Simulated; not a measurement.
**Stability checks on a candidate for ScF3**

The structure comes from a generated guess, relaxed at this level; another structure or a mixture of phases may lie lower.

The calculation used DFT PBE, scalar-relativistic, plane waves, PAW. Plane waves to 420 eV, a 6×6×4 mesh through Γ for the 16-atom cell and 0.02 eV Gaussian smearing; no spin polarisation.

```
Sc F
1.0
     5.34171    0.00000    0.00000
    -2.67086    4.62606    0.00000
     0.00000    0.00000    9.68257
Sc F
4 12
Direct
  0.00000 0.00000 0.50000
  0.00000 0.00000 0.00000
  0.66667 0.33333 0.25000
  0.33333 0.66667 0.75000
  0.72715 0.66309 0.37730
  0.93594 0.27285 0.37730
  0.33691 0.06406 0.37730
  0.66309 0.93594 0.62270
  0.06406 0.72715 0.62270
  0.27285 0.33691 0.62270
  0.93594 0.66309 0.12270
  0.72715 0.06406 0.12270
  0.33691 0.27285 0.12270
  0.66309 0.72715 0.87730
  0.27285 0.93594 0.87730
  0.06406 0.33691 0.87730
```

The zero of energy is the elements' standard structures at the same level (F₂ as a molecule); no fitted shifts are applied.

Question: These tests were run: energy against the elements; random kick, then relaxation without symmetry; phonons on a 2×2×1 q mesh. What do they show?

Answer:

```
                                         test                         result
                  energy against the elements                 −3.940 eV/atom
random kick, then relaxation without symmetry                        returns
                    phonons on a 2×2×1 q mesh  no imaginary mode on the mesh
```

It fails none of these tests. Other phases of the system weren't compared here, so this isn't yet thermodynamic stability.

The kick test ran on a coarse mesh. The run for the phonons used a 6×6×4 k mesh.

Wall-clock times, where recorded: PBE single point (16 atoms), 3.6 s; PBE cell relaxation (16 atoms), 16 s; PBE phonon run, 24 min. They ran on 4 threads of Arm Neoverse V2. Launch command: `dft run input.yaml --threads 4 --pin off --max-ram 8192MiB --backend cpu --events-out ev --progress --plain --runs-dir out`. This isn't a like-for-like benchmark. The hosts were shared with other jobs. The program was a development build.
